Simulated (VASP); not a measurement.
Set up this calculation in VASP 6.6.1, as the native input.

* Task: single point
* Functional: PBE
* Potentials or basis: VASP PAW PBE potentials, release 64 (Cs_sv, Hg, Cl)
* Cutoff: 520 eV
* k mesh: 4 × 4 × 4, shifted
* Occupations: methfessel-paxton, width 0.019 eV
* Spin: no spin polarisation
* Dipole correction: no
* Further INCAR settings: ALGO = Fast; EDIFF = 1e-06; NBANDS = 29

The structure of CsHgCl3 lies in POSCAR:

```
CsHgCl3
1.0
    5.2732490000      0.1941260000      0.1461160000
    0.1941260000      5.4488020000     -0.0698210000
    0.1461160000     -0.0698210000      5.4176250000
Cs Hg Cl
1 1 3
Direct
    0.9785800000      0.9983290000      0.0182520000
    0.4996170000      0.5324650000      0.4981220000
    0.9889310000      0.4955110000      0.5174940000
    0.5402880000      0.0201810000      0.5030860000
    0.4809970000      0.5105160000      0.9706180000
```

The cell was built by a generator and needn't be a form met in nature.

These files were run (other wordings do the same):

INCAR

```
PREC = Accurate
ENCUT = 520
EDIFF = 1E-6
ISMEAR = 1
SIGMA = 0.019
LREAL = F
LASPH = T
NELM = 100
ALGO = Fast
ISIF = 2
LWAVE = F
LCHARG = F
GGA = PE
NBANDS = 29
```

KPOINTS

```
Automatic mesh
0
Gamma
  4 4 4
  0.5 0.5 0
```

Potentials or basis: VASP PAW PBE potentials, release 64 (Cs_sv, Hg, Cl).

Run with:

```sh
$ cat potpaw_PBE.64/Cs_sv/POTCAR potpaw_PBE.64/Hg/POTCAR potpaw_PBE.64/Cl/POTCAR > POTCAR
$ mpirun -np 1 vasp_std > vasp.out
```

It gave:

```yaml
Pressure: 0.9 GPa
Largest_force: 0.786 eV/Å
Band_gap_on_the_k_mesh: 0.56 eV, indirect (least direct gap 1.30 eV)
```

Caveat: spin-orbit coupling is left out, which moves the levels of the heavy elements.

Run time: 81 s on 1 thread of Intel(R) Xeon(R) 6975P-C (Granite Rapids) (shared host), peak memory 0.33 GiB.
